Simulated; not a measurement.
A trial cell of MgZnO2, before relaxation:

```xyz
8
Lattice="3.9062 -3.9062 0.0000 3.9062 3.9062 0.0000 0.0000 0.0000 3.2627" Properties=species:S:1:pos:R:3 pbc="T T T"
Mg    3.9062   -2.4845    1.6313
Mg    3.9062    2.4845    1.6313
Zn    5.3278    0.0000    0.0000
Zn    2.4845    0.0000    0.0000
O     6.3846    0.0000    1.6313
O     1.4277    0.0000    1.6313
O     3.9062    1.4277    0.0000
O     3.9062   -1.4277    0.0000
```

All numbers below come from DFT PBE, scalar-relativistic, plane waves, PAW. Cutoff 420 eV, Gaussian smearing, Γ-centred meshes. Cell and atoms relax first on a coarse mesh and then on a converged one. In between, the cell is made exact in the group found at 0.06 Å. The steps can't lower the symmetry of their start. No spin polarisation.

A guess keeps its type if space group and coordination stay and the shape of the cell changes little (axis ratios within about 15 %, angles within 6°); the volume may change.

Question: Does it keep its structure type, or change into something else?

Answer: It keeps its type. The symmetry stays Cmmm (No. 65). The volume per atom grows by 2.9 %, from 12.4 to 12.8 Å³. The shortest distance goes from 1.94 Å (Mg–O and Zn–O) to 1.96 Å (Mg–O). Counting neighbours within 15 % of an atom's shortest distance, the start has Mg 4, O 4, Zn 4 and the end Mg 4, O 4, Zn 4.

The last run used a 6×6×8 mesh (in the run's order of axes) for its 8-atom cell and Gaussian smearing of 0.02 eV. Symmetry constrained the relaxation, so the result can be a saddle point.

Wall times with 8 atoms in the input, where recorded: PBE single point, 8.8 s; PBE cell relaxation (2 runs), 32 to 58 s each. They ran on one thread of Intel Xeon at 2.7 GHz. Launch command: `dft run input.yaml --threads 1 --pin off --max-ram 2560MiB --backend cpu --events-out ev --progress --plain --runs-dir out`. Each time covers all that its run computed. The hosts were shared, and the program was a development build.
